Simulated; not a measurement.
Theory: DFT PBE, scalar-relativistic, plane waves, PAW. All cells share a 420 eV cutoff and Γ-centred k meshes spaced about 0.3 Å⁻¹ or finer (0.25 for metals, 2π included). No spin polarisation.

Relaxed structures of TeSe3, with energies over the first row. Coordination counts Se atoms around Te (those within 1.25 times the shortest such distance or 1.15 times the sum of covalent radii; the shortest distance is added where it is long for a bond).

```tsv
#	form	sites	V (Å³/atom)	coordination	ΔE (meV/atom)
1	Cmmm	Te 2d; Se 2c, 4i	25.1	Te 6	0
2	P6/mmm	Te 1a; Se 3f	24.2	Te 6 from 3.1 Å	258
```

A further structure, relaxed alike:

```yaml
crystal:
  lattice:
    - [2.95136, 0.00000, 0.00000]
    - [0.00000, 2.95136, 0.00000]
    - [0.00000, 0.00000, 11.87144]
  atoms:
    - { symbol: Te, position: [0.00000, 0.00000, 0.00000] }
    - { symbol: Se, position: [0.00000, 0.00000, 0.27472] }
    - { symbol: Se, position: [0.00000, 0.00000, 0.50000] }
    - { symbol: Se, position: [0.00000, 0.00000, 0.72528] }
```

**Question.** Place it among the others.

**Answer.** It falls between rows 1 and 2, 66 meV/atom above row 1, with space group P4/mmm (No. 123) and 25.9 Å³/atom. Counting Se atoms around Te, this cell has Te 2 from 3.3 Å and row 1 has Te 6. This cell holds Te–Te nets (shortest 2.95 Å); in row 1 the shortest Te–Te distance is 4.14 Å. Te has 4 Te at 2.95 Å and 2 Se at 3.26 Å; around Se on a site of symmetry 4mm lie 1 Se at 2.67 Å, 4 Se at 2.95 Å and 1 Te at 3.26 Å; Se on a site of symmetry 4/mmm has 2 Se at 2.67 Å and 4 Se at 2.95 Å.

Even the lowest cell shown lies +0.13 eV/atom against the elements' standard structures at this level. These runs have no spin–orbit coupling, which can matter for Te. Row 1 has imaginary phonons (to 68i cm⁻¹ on its k mesh, which matters in a metal), so it may be a saddle point. Other cells relaxed within their symmetry can be saddle points. Some types were kept out of the candidates beforehand, so the set may lack a known form.

Wall times, where recorded: PBE cell relaxation (3 runs, 4 atoms), 93 s to 3.7 min each on one thread; PBE phonon run, 18 min on 3 threads. They ran on Arm Neoverse V1. Launch command of the longest: `dft run input.yaml --threads 3 --pin off --max-ram 7680MiB --backend cpu --events-out ev --progress --plain --runs-dir out`. This isn't a like-for-like benchmark. The hosts were shared with other jobs. The program was a development build.
